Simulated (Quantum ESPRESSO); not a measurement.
**NaI (Fm-3m): from the cell to the phonon bands**

How does NaI (Fm-3m) vibrate, and is this structure a minimum?

Calculated with Quantum ESPRESSO 7.5; DFT LDA, scalar-relativistic, plane waves, PseudoDojo norm-conserving pseudopotentials.

**1. Starting point**

It takes space group Fm-3m (No. 225, cubic). Conventional cell: a = 6.473 Å, b = 6.473 Å, c = 6.473 Å, α = 90.00°, β = 90.00°, γ = 90.00°. Na has 6 I at 3.24 Å nearest. Nearest to I lie 6 Na at 3.24 Å. Farther neighbours and most contacts between anions are not listed.

**2. A first look**

A cheap run with smearing and empty bands tells whether the crystal has a gap, which decides between fixed occupations and smearing later on.

File probe.in:

```
&control
   calculation = 'scf'
   prefix = 'x'
   outdir = './tmp'
   pseudo_dir = './pseudo'
   tprnfor = .true.
   tstress = .true.
   verbosity = 'high'
/
&system
   ibrav = 2
   celldm(1) = 12.23181926
   nat = 2
   ntyp = 2
   ecutwfc = 97.0
   occupations = 'smearing'
   smearing = 'gaussian'
   degauss = 0.01
/
&electrons
   conv_thr = 1.0d-07
   mixing_beta = 0.7
   electron_maxstep = 100
/
ATOMIC_SPECIES
 Na     22.9898  Na.upf
 I     126.9045  I.upf
ATOMIC_POSITIONS crystal
 Na     0.000000000   0.000000000   0.000000000
 I      0.500000000   0.500000000   0.500000000
K_POINTS automatic
 6 6 6 0 0 0
```

The run is started by

```bash
$ OMP_NUM_THREADS=1 mpirun -n 4 pw.x -nk 4 -in probe.in > probe.out
```

Log:

```text
[banners, grids, parts of the stress and lines that vanish by symmetry left out]
Program PWSCF v.7.5
     bravais-lattice index     =            2
     lattice parameter (alat)  =      12.2318  a.u.
[...]
kinetic-energy cutoff     =      97.0000  Ry
     charge density cutoff     =     388.0000  Ry
     scf convergence threshold =      1.0E-07
[...]
Exchange-correlation= SLA  PW   NOGX NOGC
                           (   1   4   0   0   0   0   0)
[...]
48 Sym. Ops., with inversion, found
[...]
(     0          1          0      )
                  (     0          0          1      )
[...]
(  0.0000000  1.0000000  0.0000000 )
                  (  0.0000000  0.0000000  1.0000000 )
[...]
(     1          0         -1      )
                  (     0          0         -1      )
[...]
(  0.0000000 -1.0000000  0.0000000 )
[...]
(     0          1         -1      )
                  (     0          1          0      )
[...]
( -1.0000000  0.0000000  0.0000000 )
                  (  0.0000000  1.0000000  0.0000000 )
[...]
number of k points=    16  Gaussian smearing, width (Ry)=  0.0100
[...]
End of self-consistent calculation
[...]
the Fermi energy is     4.0231 ev
!    total energy              =    -117.44291331 Ry
[...]
convergence has been achieved in   5 iterations
[...]
atom    1 type  1   force =     0.00000000    0.00000000   -0.00000000
     atom    2 type  2   force =     0.00000000    0.00000000    0.00000000
[...]
Total force =     0.000000     Total SCF correction =     0.000000
[...]
total   stress  (Ry/bohr**3)                   (kbar)     P=      -16.30
[...]
XML data file, charge density, pseudopotentials, collected wavefunctions

   JOB DONE.
```

Wall time 6.9 s (4 MPI ranks of Intel Xeon at 2.70GHz, shared host); 25 s of CPU time.

Numbers from this step:

- volume per atom: 33.90 Å³
- pressure: -1.630 GPa
- gap on the k-mesh: 3.329 eV

A gap of 3.3 eV opens on this mesh, so the crystal is taken as an insulator; the start stands at -1.6 GPa.

**3. Relaxing the cell and atoms**

The relaxation runs at a cutoff a fifth above that of the response, since stress converges more slowly with the basis than frequencies do. Forces and stress are brought to rest with tight thresholds.

File relax.in:

```
&control
   calculation = 'vc-relax'
   prefix = 'x'
   outdir = './tmp'
   pseudo_dir = './pseudo'
   tprnfor = .true.
   tstress = .true.
   forc_conv_thr = 2.0d-05
   etot_conv_thr = 1.0d-07
   nstep = 40
/
&system
   ibrav = 2
   celldm(1) = 12.23181926
   nat = 2
   ntyp = 2
   ecutwfc = 116
   occupations = 'fixed'
   nbnd = 10
/
&electrons
   conv_thr = 1.0d-11
   mixing_beta = 0.7
   electron_maxstep = 100
/
&ions
/
&cell
   press_conv_thr = 0.2
/
ATOMIC_SPECIES
 Na     22.9898  Na.upf
 I     126.9045  I.upf
ATOMIC_POSITIONS crystal
 Na     0.000000000   0.000000000   0.000000000
 I      0.500000000   0.500000000   0.500000000
K_POINTS automatic
 6 6 6 0 0 0
```

The run is started by

```bash
$ OMP_NUM_THREADS=1 mpirun -n 4 pw.x -nk 4 -in relax.in > relax.out
```

Log:

```text
[banners, grids, parts of the stress and lines that vanish by symmetry left out]
[banner, memory and clock lines left out]
Program PWSCF v.7.5

[...]
kinetic-energy cutoff     =     116.0000  Ry
     charge density cutoff     =     464.0000  Ry
     scf convergence threshold =      1.0E-11
[...]
energy convergence thresh.=      1.0E-07
     force convergence thresh. =      2.0E-05
     press convergence thresh. =      2.0E-01
     Exchange-correlation= SLA  PW   NOGX NOGC
                           (   1   4   0   0   0   0   0)
[...]
48 Sym. Ops., with inversion, found
[...]
number of k points=    16
[...]
End of self-consistent calculation
[...]
highest occupied, lowest unoccupied level (ev):     1.5407    4.8700
!    total energy              =    -117.44292863 Ry
[...]
convergence has been achieved in   9 iterations
[...]
atom    1 type  1   force =     0.00000000   -0.00000000    0.00000000
     atom    2 type  2   force =    -0.00000000   -0.00000000    0.00000000
     Total force =     0.000000     Total SCF correction =     0.000000
[...]
total   stress  (Ry/bohr**3)                   (kbar)     P=      -16.15
[...]
number of bfgs steps    =   0
[...]
CELL_PARAMETERS (alat= 12.23181926)
[...]
ATOMIC_POSITIONS (crystal)
Na               0.0000000000        0.0000000000       -0.0000000000
I                0.5000000000        0.5000000000        0.5000000000
[...]
New effective cutoffs (rho, wfc):  465.63  116.62
[...]
End of self-consistent calculation
[...]
highest occupied, lowest unoccupied level (ev):     1.6061    4.9569
!    total energy              =    -117.44332765 Ry
[...]
convergence has been achieved in   7 iterations
[...]
atom    1 type  1   force =    -0.00000000   -0.00000000   -0.00000000
     atom    2 type  2   force =     0.00000000    0.00000000    0.00000000
     Total force =     0.000000     Total SCF correction =     0.000000
[...]
total   stress  (Ry/bohr**3)                   (kbar)     P=      -15.10
[...]
number of bfgs steps    =   1
[...]
WARNING: bfgs curvature condition failed, Theta= 0.860
[...]
CELL_PARAMETERS (alat= 12.23181926)
[...]
ATOMIC_POSITIONS (crystal)
Na              -0.0000000000       -0.0000000000        0.0000000000
I                0.5000000000        0.5000000000        0.5000000000
[...]
New effective cutoffs (rho, wfc):  469.50  117.59
[...]
End of self-consistent calculation
[...]
highest occupied, lowest unoccupied level (ev):     1.7060    5.0896
!    total energy              =    -117.44387054 Ry
[...]
convergence has been achieved in   8 iterations
[...]
atom    1 type  1   force =    -0.00000000   -0.00000000    0.00000000
     atom    2 type  2   force =     0.00000000    0.00000000    0.00000000
     Total force =     0.000000     Total SCF correction =     0.000000
[...]
total   stress  (Ry/bohr**3)                   (kbar)     P=      -13.43
[...]
number of bfgs steps    =   2
[...]
CELL_PARAMETERS (alat= 12.23181926)
[...]
ATOMIC_POSITIONS (crystal)
[...]
New effective cutoffs (rho, wfc):  475.39  119.07
[...]
End of self-consistent calculation
[...]
atom    1 type  1   force =    -0.00000000   -0.00000000    0.00000000
     atom    2 type  2   force =     0.00000000    0.00000000   -0.00000000
     Total force =     0.000000     Total SCF correction =     0.000000
[...]
total   stress  (Ry/bohr**3)                   (kbar)     P=       -6.00
[...]
number of bfgs steps    =   4
[...]
CELL_PARAMETERS (alat= 12.23181926)
[...]
ATOMIC_POSITIONS (crystal)
[...]
New effective cutoffs (rho, wfc):  495.92  124.21
[...]
highest occupied, lowest unoccupied level (ev):     2.4089    6.0319
!    total energy              =    -117.44552674 Ry
[...]
convergence has been achieved in   8 iterations
[...]
atom    1 type  1   force =     0.00000000   -0.00000000    0.00000000
     atom    2 type  2   force =     0.00000000    0.00000000    0.00000000
     Total force =     0.000000     Total SCF correction =     0.000000
[...]
total   stress  (Ry/bohr**3)                   (kbar)     P=        0.81
[...]
number of bfgs steps    =   5
[...]
CELL_PARAMETERS (alat= 12.23181926)
[...]
ATOMIC_POSITIONS (crystal)
[...]
New effective cutoffs (rho, wfc):  494.56  123.87
[...]
highest occupied, lowest unoccupied level (ev):     2.3718    5.9819
!    total energy              =    -117.44553115 Ry
[...]
convergence has been achieved in   7 iterations
[...]
atom    1 type  1   force =    -0.00000000    0.00000000   -0.00000000
     atom    2 type  2   force =    -0.00000000   -0.00000000   -0.00000000
     Total force =     0.000000     Total SCF correction =     0.000000
[...]
total   stress  (Ry/bohr**3)                   (kbar)     P=       -0.05
[...]
number of bfgs steps    =   6
[...]
CELL_PARAMETERS (alat= 12.23181926)
[...]
ATOMIC_POSITIONS (crystal)
[...]
New effective cutoffs (rho, wfc):  494.64  123.89
[...]
End of self-consistent calculation
[...]
highest occupied, lowest unoccupied level (ev):     2.3739    5.9847
!    total energy              =    -117.44553116 Ry
[...]
convergence has been achieved in   4 iterations
[...]
atom    1 type  1   force =     0.00000000    0.00000000   -0.00000000
     atom    2 type  2   force =    -0.00000000    0.00000000   -0.00000000
     Total force =     0.000000     Total SCF correction =     0.000000
[...]
total   stress  (Ry/bohr**3)                   (kbar)     P=       -0.00
[...]
bfgs converged in   8 scf cycles and   7 bfgs steps
[...]
End of BFGS Geometry Optimization
     Final enthalpy           =    -117.4455311623 Ry
     File ./tmp/x.bfgs deleted, as requested
[...]
CELL_PARAMETERS (alat= 12.23181926)
[...]
ATOMIC_POSITIONS (crystal)
Na               0.0000000000        0.0000000000       -0.0000000000
I                0.5000000000        0.5000000000        0.5000000000
[...]
Final scf calculation at the relaxed structure.
[...]
kinetic-energy cutoff     =     116.0000  Ry
     charge density cutoff     =     464.0000  Ry
     scf convergence threshold =      1.0E-13
[...]
press convergence thresh. =      2.0E-01
     Exchange-correlation= SLA  PW   NOGX NOGC
                           (   1   4   0   0   0   0   0)
[...]
48 Sym. Ops., with inversion, found
[...]
number of k points=    16
[...]
c_bands:  1 eigenvalues not converged
[...]
End of self-consistent calculation
[...]
highest occupied, lowest unoccupied level (ev):     2.3739    5.9847
!    total energy              =    -117.44552151 Ry
[...]
convergence has been achieved in  10 iterations
[...]
atom    1 type  1   force =    -0.00000000    0.00000000   -0.00000000
     atom    2 type  2   force =     0.00000000   -0.00000000    0.00000000
     Total force =     0.000000     Total SCF correction =     0.000000
[...]
total   stress  (Ry/bohr**3)                   (kbar)     P=        0.01
[...]
XML data file, charge density, pseudopotentials, collected wavefunctions
```

Run time: 55 s. Hardware: 4 MPI ranks.

Step by step:

```tsv
step	energy less that of the first step (eV)	largest force (eV/Å)	pressure (GPa)	volume (Å³)
1	0.0000	0.0000	-1.61	67.80
2	-0.0054	0.0000	-1.51	67.24
3	-0.0128	0.0000	-1.34	66.41
4	-0.0221	0.0000	-1.07	65.18
5	-0.0316	0.0000	-0.60	63.36
6	-0.0353	0.0000	0.08	61.18
7	-0.0354	0.0000	-0.01	61.43
8	-0.0354	0.0000	0.00	61.41
9	-0.0353	0.0000	0.00	61.41
```

```tsv
conventional cell, symmetrised	before	after	change
a (Å)	6.473	6.263	-3.2 %
b (Å)	6.473	6.263	-3.2 %
c (Å)	6.473	6.263	-3.2 %
volume (Å³/atom)	33.90	30.71	-9.4 %
```

Final coordinates:

```xyz
2
Lattice="-3.1314 0.0000 3.1314 0.0000 3.1314 3.1314 -3.1314 3.1314 0.0000" Properties=species:S:1:pos:R:3 pbc="T T T"
Na    0.0000    0.0000    0.0000
I    -3.1314    3.1314    3.1314
```

The last row of the table of steps is pw.x's closing run on a basis chosen anew for the final cell, so its energy can jump.

Read from the output:

```yaml
volume_per_atom: 30.71 Å³
pressure: 0.001 GPa
gap_on_the_k_mesh: 3.611 eV
```

The volume changes by -9.4 % from the cell with which this run began.

**4. Self-consistent run for the response**

Perturbation theory inherits every error of the wavefunctions, so the threshold is set near the limit of the arithmetic. With a gap, occupations are fixed, which also allows the response to an electric field.

File scf.in:

```
&control
   calculation = 'scf'
   prefix = 'x'
   outdir = './tmp'
   pseudo_dir = './pseudo'
   tprnfor = .true.
   tstress = .true.
/
&system
   ibrav = 2
   celldm(1) = 11.83515391
   nat = 2
   ntyp = 2
   ecutwfc = 97.0
   occupations = 'fixed'
   nbnd = 10
/
&electrons
   conv_thr = 1.0d-12
   mixing_beta = 0.7
   electron_maxstep = 100
/
ATOMIC_SPECIES
 Na     22.9898  Na.upf
 I     126.9045  I.upf
ATOMIC_POSITIONS crystal
 Na     0.000000000   0.000000000   0.000000000
 I      0.500000000   0.500000000   0.500000000
K_POINTS automatic
 8 8 8 0 0 0
```

The run is started by

```bash
$ OMP_NUM_THREADS=1 mpirun -n 4 pw.x -nk 4 -in scf.in > scf.out
```

Log:

```text
[banners, grids, parts of the stress and lines that vanish by symmetry left out]
[banner, memory and clock lines left out]
Program PWSCF v.7.5

[...]
kinetic-energy cutoff     =      97.0000  Ry
     charge density cutoff     =     388.0000  Ry
     scf convergence threshold =      1.0E-12
[...]
Exchange-correlation= SLA  PW   NOGX NOGC
                           (   1   4   0   0   0   0   0)
[...]
48 Sym. Ops., with inversion, found
[...]
number of k points=    29
[...]
End of self-consistent calculation
[...]
highest occupied, lowest unoccupied level (ev):     2.3736    5.9846
!    total energy              =    -117.44552759 Ry
[...]
convergence has been achieved in  10 iterations
[...]
atom    1 type  1   force =     0.00000000    0.00000000   -0.00000000
     atom    2 type  2   force =     0.00000000    0.00000000    0.00000000
     Total force =     0.000000     Total SCF correction =     0.000000
[...]
total   stress  (Ry/bohr**3)                   (kbar)     P=       -0.05
[...]
XML data file, charge density, pseudopotentials, collected wavefunctions
```

Wall time 12 s (4 MPI ranks); 46 s of CPU time.

Read from the output:

- pressure: -0.005 GPa

The cell stands at -0.005 GPa, close enough for phonons.

(Part 1 of 5 ends here.)

[Host names and launcher messages were left out of these logs when they were recorded.]

[Logs are printed without paths, hosts, clocks, repeated set-up lines and the standing remarks that a program may print on its own settings, such as how far it seeks lower states.]

[Hosts, paths, dates, database ids (printed as entryN), source tags and the programs' standing remarks are cut or masked in the printed files.]
